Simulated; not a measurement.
Method: DFT PBE, scalar-relativistic, plane waves, PAW. Settings: cutoff 420 eV, Γ-centred meshes spaced at most about 0.3 Å⁻¹, and about 0.25 Å⁻¹ or finer for metals (2π included), Gaussian smearing. No spin polarisation.

All energies are static (0 K, no zero-point motion).

Question: Order these relaxed structures of Y2Be2Te3S2 by energy, lowest first, with the energy over the lowest of them.
A.

```xyz
9
Lattice="-2.7916 2.7916 6.9143 2.7916 -2.7916 6.9143 2.7916 2.7916 -6.9143" Properties=species:S:1:pos:R:3 pbc="T T T"
Y     0.0000    2.7916    0.0000
Y     2.7916    0.0000    0.0000
Be    0.0000    0.0000    3.3530
Be    0.0000    0.0000   10.4756
Te    2.7916    0.0000    3.4571
Te    0.0000    2.7916    3.4571
Te    0.0000    0.0000    6.9143
S     0.0000    0.0000   12.4720
S     0.0000    0.0000    1.3566
```

B.

```xyz
9
Lattice="5.8278 0.0000 0.0000 -2.8655 6.7235 0.0000 -2.2416 -1.0620 7.1444" Properties=species:S:1:pos:R:3 pbc="T T T"
Y    -3.4765    5.2823    6.1286
Y     1.6420    3.5432    0.1698
Be    1.1064    1.8588    2.8908
Be   -0.0948    3.6385    4.4998
Te    1.8463    4.1443    3.2103
Te   -0.7139    1.3027    4.3420
Te   -1.2720    3.6708    0.2165
S    -0.5985    4.9085    5.9552
S     1.5782    1.0206    1.1646
```

C.

```xyz
9
Lattice="4.0652 -4.3449 0.0000 4.0652 4.3449 0.0000 0.0000 0.0000 6.2796" Properties=species:S:1:pos:R:3 pbc="T T T"
Y     2.0326    2.1725    0.0000
Y     2.0326   -2.1725    0.0000
Be    4.0652    3.3608    3.1398
Be    4.0652   -3.3608    3.1398
Te    2.0326    2.1725    3.1398
Te    2.0326   -2.1725    3.1398
Te    0.0000    0.0000    0.0000
S     4.0652    0.0000    3.1398
S     4.0652    0.0000    0.0000
```

Answer: B (0 meV/atom), A (309 meV/atom), C (636 meV/atom). Forms: B P1; A I4/mmm; C Cmmm. Counting S or Te atoms around Be and Y (for each partner element, those within 1.25 times its shortest distance or 1.15 times the sum of covalent radii, where it is the nearest in units of that sum or under 1.3; a plus sign parts groups by distance over the sum of covalent radii): B has Y 6, Be 3; A has Y 2+6, Be 1+4; C has Y 6, Be 2. Origin: A and C, invented; B, invented, then shaken at random and relaxed again.

Spin–orbit coupling, which can matter for Te, is left out. Cells relaxed within their symmetry can be saddle points. Some candidate types were left out of the draw beforehand, so a known form may be missing.
